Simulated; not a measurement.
Computed with an electronic-structure code, DFT PBE, scalar-relativistic, plane waves, PAW. All cells share a 420 eV cutoff and Γ-centred k meshes spaced about 0.3 Å⁻¹ or finer (0.25 for metals, 2π included). No spin polarisation.

Temperature and zero-point effects are left out.

Compare these two cells of Ga₂SbN₃, each relaxed at this level.

A.

```
Ga Sb N
1.0
     2.88063   -5.50512    0.00000
     2.88063    5.50512    0.00000
    -2.01140    0.00000    5.23290
Ga Sb N
4 2 6
Direct
  0.23647 0.76404 0.50372
  0.76404 0.23647 0.00372
  0.91148 0.08086 0.50326
  0.08086 0.91148 0.00327
  0.40218 0.60361 0.98530
  0.60361 0.40218 0.48530
  0.36405 0.91156 0.88135
  0.91156 0.36405 0.38135
  0.78511 0.51037 0.86854
  0.51037 0.78511 0.36854
  0.16810 0.01216 0.38282
  0.01216 0.16810 0.88282
```

B.

```
Ga Sb N
1.0
     5.19217   -2.88784    0.00000
     5.19217    2.88784    0.00000
     0.00000    0.00000    5.55095
Ga Sb N
4 2 6
Direct
  0.49566 0.15167 0.50239
  0.15167 0.49566 0.00239
  0.50434 0.84833 0.00239
  0.84833 0.50434 0.50239
  0.20312 0.79688 0.55687
  0.79688 0.20312 0.05687
  0.17294 0.43507 0.65505
  0.56493 0.82706 0.65505
  0.82265 0.17735 0.45505
  0.43507 0.17294 0.15505
  0.82706 0.56493 0.15505
  0.17735 0.82265 0.95505
```

Question: Which is lower in energy, and by how much?

Answer: B is lower, by 45 meV/atom. A has space group Cc (No. 9), 13.8 Å³/atom and a gap of 1.05 eV on its mesh; B has space group Cmc2_1 (No. 36), 13.9 Å³/atom and a gap of 1.54 eV. Counting N atoms around Ga and Sb (those within 1.25 times the shortest such distance or 1.15 times the sum of covalent radii, 1.27 where that leaves under three), A has Ga 4, Sb 3 and B has Ga 4, Sb 4. In A, Ga on its first site has 4 N at 1.92–2.00 Å; Sb has 1 N at 2.05 Å and 2 N at 2.21–2.25 Å; N on its first site has 3 Ga at 1.98–1.99 Å and 1 Sb at 2.21 Å; 3 more sites not described. In B, Ga has 4 N at 1.94–2.04 Å; Sb is surrounded by 4 N at 2.22–2.31 Å; N on a site of symmetry 1 has 3 Ga at 1.94–1.96 Å and 1 Sb at 2.31 Å; 1 more site not described. Both come from trial cells of a structure search.

Spin–orbit coupling, which can matter for Sb, is left out. Kohn–Sham gaps at this level usually fall short of measured ones. The missing spin–orbit coupling can work the other way here. With atoms moved at random, B came back. A had no clear such test and can be a saddle point.

Wall-clock times, where recorded: PBE cell relaxation (2 runs, 12 atoms), 3.5 to 7.1 min each on one thread; PBE phonon run, 14 min on 3 threads. They ran on Intel Xeon Platinum 8375C (Ice Lake). Launch command of the longest: `dft run input.yaml --threads 3 --pin off --max-ram 7680MiB --backend cpu --events-out ev --progress --plain --runs-dir out`. This isn't a like-for-like benchmark. The hosts were shared, so the times are rough. The program was a development build.
